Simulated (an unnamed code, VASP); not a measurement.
## One calculation of TaN, two programs

INCAR

```
  PREC = Accurate
  ENCUT = 600
  EDIFF = 1E-6
  ISMEAR = 0
  SIGMA = 0.1
  LREAL = F
  LASPH = T
  NELM = 80
  ALGO = Normal
  ISIF = 3
  LWAVE = F
  LCHARG = F
  GGA = PE
  IBRION = 2
  NSW = 80
  EDIFFG = -0.005
```

Contents of KPOINTS:

```
regular mesh
0
Gamma
  16 16 16
```

The input POSCAR:

```
TaN
1.0
    0.0000000000      2.2000000000      2.2000000000
    2.2000000000      0.0000000000      2.2000000000
    2.2000000000      2.2000000000      0.0000000000
Ta N
1 1
Direct
    0.0000000000      0.0000000000      0.0000000000
    0.5000000000      0.5000000000      0.5000000000
```

Input for the unnamed code:

```yaml
crystal:
  lattice:
    - [0.0, 2.2, 2.2]
    - [2.2, 0.0, 2.2]
    - [2.2, 2.2, 0.0]
  atoms:
    - { symbol: Ta, position: [0.0, 0.0, 0.0] }
    - { symbol: "N", position: [0.5, 0.5, 0.5] }
scf:
  occupations: { method: gaussian, width: 0.1 }
output:
  forces: true
  stress: true
  eigenvalues: true
hamiltonian:
  xc: pbe
kpoints:
  mp_grid: { grid: [16, 16, 16] }
relax:
  f_tol: 0.005
  max_steps: 60
  cell: { stress_tol: 0.02 }
```

Alike in both runs: task relaxation of cell and atoms; functional PBE; k mesh 16 × 16 × 16; occupations gaussian, width 0.1 eV; no spin polarisation.

|  | VASP | unnamed code |
| --- | --- | --- |
| version | VASP 6.6.1 | unnamed code |
| potentials or method | VASP PAW PBE potentials, release 64 (Ta_pv, N) | scalar-relativistic, plane waves, PAW |
| plane-wave cutoff (eV) | 600 | 420 |
| valence electrons in the cell | 16 | 18 |

```tsv
	VASP	unnamed code	unnamed code less VASP
gap on the k mesh at the Fermi level, each at its own relaxed structure (eV)	none	none	-
relaxed volume (Å³/atom)	10.80	10.77	-0.023
relaxed cell length with the largest relative difference (Å)	3.126	3.123	-0.0022
energy change over the relaxation (meV/atom)	-2	-2	+0.6
```

A gap of «none» marks a metal or a gap that the smearing closes. The two sets of potentials don't hold the same shells in valence.

The runs have no spin-orbit coupling, so splittings on Ta are missing.

Cost of the runs:

|  | unnamed code | VASP |
| --- | --- | --- |
| wall time | 11 s | not given |
| run on | 2 threads | 1 core |
| processor | Intel Xeon Platinum 8375C (Ice Lake) | AMD EPYC 9R45 (Zen 5) |
| launch command | `dft run input.yaml --threads 2 --pin off --max-ram 14336MiB --backend cpu --events-out ev --progress --plain --runs-dir out` | `mpirun -np 1 vasp_std > vasp.out` |

Each time is that of a single run on a host shared with other jobs, which can slow it. The unnamed code's time covers its whole relaxation, of 7 steps. The unnamed code was a development build. These times show the scale of the cost.
